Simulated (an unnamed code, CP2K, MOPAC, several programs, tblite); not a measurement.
Energy against volume for SnO₂ built on the fluorite prototype, at fixed shape and fractional coordinates, computed by several methods (PBE and r2SCAN, where shown, with plane waves in the unnamed code); the cell shown is that of r2SCAN. It is cubic, Fm-3m (No. 225); a = 5.067 Å in the conventional setting, 10.84 Å³ an atom. Sn is surrounded by 8 O at 2.19 Å; O is surrounded by 4 Sn at 2.19 Å. Note: simulated data, non-magnetic, for a generated structure that need not be the stable one. Energies count from each curve's lowest point; fits are third-order Birch-Murnaghan.

```
CELL_PARAMETERS angstrom
0.00000 2.53347 2.53347
2.53347 0.00000 2.53347
2.53347 2.53347 0.00000
ATOMIC_POSITIONS crystal
Sn 0.00000 0.00000 0.00000
O 0.25000 0.25000 0.25000
O 0.75000 0.75000 0.75000
```

PBE/DZVP (CP2K), on the shape of the cell shown:
```tsv
V (Å³/atom)	E (meV/atom)
9.540	317.84
10.190	137.67
10.841	40.56
11.491	0.00
12.142	2.78
```
The points scatter about a smooth fit, a numerical artefact, so no fit is quoted.

PBE/SZV (CP2K), on the shape of the cell shown:
```
V (Å³/atom)  E (meV/atom)
      9.540        536.18
     10.190        290.75
     10.841        134.19
     11.491         42.21
     12.142          0.00
```
This method gives a far smaller gap than DFT in a full basis, or none.
The lowest point is an end point, so the minimum isn't bracketed.

GFN1-xTB (tblite), on the shape of the cell shown, as a cluster of 96 atoms at the zone centre:
```tsv
V (Å³/atom)	E (meV/atom)
9.540	30.88
10.190	0.00
10.841	13.39
11.491	58.41
12.142	126.95
```
This method gives a far smaller gap than DFT in a full basis, or none.
V₀ = 10.29 Å³ an atom and B₀ = 162 GPa.

PM7 (MOPAC), on the shape of the cell shown, as a cluster of 96 atoms at the zone centre:
```csv
V (Å³/atom),E (meV/atom)
9.540,30.60
10.190,0.00
10.841,44.20
11.491,155.50
12.142,303.61
```
The points scatter about a smooth fit, a numerical artefact, so no fit is quoted.

**Question.** r2SCAN, on the shape of its own relaxed cell, gives
```tsv
V (Å³/atom)	E (meV/atom)
10.190	31.27
10.515	7.39
10.841	0.00
11.166	6.52
11.491	24.70
```
What equilibrium volume and bulk modulus follow?

**Answer.** V₀ = 10.84 Å³ an atom and B₀ = 227 GPa.

Spin-orbit coupling is left out, which matters wherever the heavy atoms make up the band edges.

Wall times, where recorded: r2SCAN single point in the unnamed code (5 runs, 3 atoms), 2.8 to 3.3 s each on 2 threads. They ran on Arm Neoverse N1. Each time covers all that its run computed. The hosts were shared, so the times are rough. The unnamed code was a development build.
